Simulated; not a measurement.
**Ordered cells of (B,Y)N on the wurtzite lattice**

Small ordered supercells, each relaxed with r2SCAN in a PAW code; x is the share of Y. They stand for particular orderings, not for the random alloy. No spin polarisation and no zero-point or thermal terms; whether a cell exists isn't addressed.

- YB3N4 (P3m1, 8 atoms): the symmetry is P3m1 (No. 156, trigonal); a = 2.779 Å, c = 9.770 Å in the conventional setting, 8.17 Å³ an atom. Around B lie 4 N at 1.58–1.68 Å; around B lie 4 N at 1.50–1.69 Å; around B lie 4 N at 1.57–1.69 Å; around Y lie 4 N at 2.06–2.30 Å; around N lie 4 B at 1.58–1.69 Å; around N lie 1 B at 1.50 Å and 3 Y at 2.06 Å; around N lie 4 B at 1.57–1.69 Å; around N lie 3 B at 1.68 Å and 1 Y at 2.30 Å.
- YB3N4 (Cm, 8 atoms, coordination lost): space group Cm (No. 8), monoclinic; a = 9.687 Å, b = 2.717 Å, c = 5.327 Å, β = 99.7° in the conventional setting, 8.64 Å³ an atom. Around B lie 3 N at 1.43–1.53 Å; around B lie 4 N at 1.60–1.62 Å; around N lie 3 B at 1.43–1.61 Å and 1 Y at 2.38 Å; around N lie 3 B at 1.60–1.64 Å and 2 Y at 2.46 Å; around B lie 4 N at 1.51–1.73 Å; around Y lie 6 N at 2.19–2.46 Å; around N lie 2 B at 1.51–1.62 Å and 2 Y at 2.19 Å; around N lie 3 B at 1.53–1.73 Å and 1 Y at 2.38 Å.
- Y3BN4 (P3m1, 8 atoms, coordination lost): it is trigonal, P3m1 (No. 156); a = 3.685 Å, c = 10.732 Å in the conventional setting, 15.77 Å³ an atom. Around B lie 4 N at 1.39–2.18 Å; around Y lie 4 N at 2.25 Å; around Y lie 5 N at 2.20–2.42 Å; around Y lie 4 N at 2.26 Å; around N lie 1 B at 1.39 Å and 3 Y at 2.20 Å; around N lie 4 Y at 2.25–2.26 Å; around N lie 4 Y at 2.25–2.29 Å; around N lie 3 B at 2.18 Å and 2 Y at 2.26–2.42 Å.

d is direct, i indirect.
```json
{"cell": "YB3N4 (P3m1, 8 atoms)", "x": "0.250", "volume (Å³/atom)": "8.17", "gap, PBE (eV)": "0.41 i (K → M)", "gap, r2SCAN (eV)": "0.58 i (K → M)", "gap, HSE06 (eV)": "1.20 i (K → M)"}
{"cell": "YB3N4 (Cm, 8 atoms, coordination lost)", "x": "0.250", "volume (Å³/atom)": "8.64", "gap, PBE (eV)": "0.14 i (M₂ → A)", "gap, r2SCAN (eV)": "0.49 i (M₂ → A)", "gap, HSE06 (eV)": "1.31 i (M₂ → A)"}
{"cell": "Y3BN4 (P3m1, 8 atoms, coordination lost)", "x": "0.750", "volume (Å³/atom)": "15.77", "gap, PBE (eV)": "0.43 i (L → Γ)", "gap, r2SCAN (eV)": "0.56 i (L → Γ)", "gap, HSE06 (eV)": "1.08 i (L → Γ)"}
```

(1) Which of the orderings at x = 0.250 has the lowest r2SCAN energy?

Answers

(1) YB3N4 (Cm, 8 atoms, coordination lost); above it YB3N4 (P3m1, 8 atoms) by 381 meV an atom.

The meshes of the hybrids are coarse, so their gaps aren't converged to the digits shown.

Wall times with 8 atoms in the input: PBE band structure (3 runs), 4.5 to 14 s each; r2SCAN single point (3 runs), 8.2 to 21 s each; r2SCAN relaxation (3 runs), 19 to 53 s each; PBE relaxation (3 runs), 32 s to 2 min each; HSE06 single point (3 runs), 45 s to 2.2 min each. They ran on 4 threads of various Arm Neoverse and Intel Xeon processors. Launch command: `dft run input.yaml --threads 4 --pin off --max-ram 6451MiB --backend cpu --events-out ev --progress --plain --runs-dir out`. The times give a sense of scale, and aren't a controlled comparison. The hosts were shared, and the program was a development build.
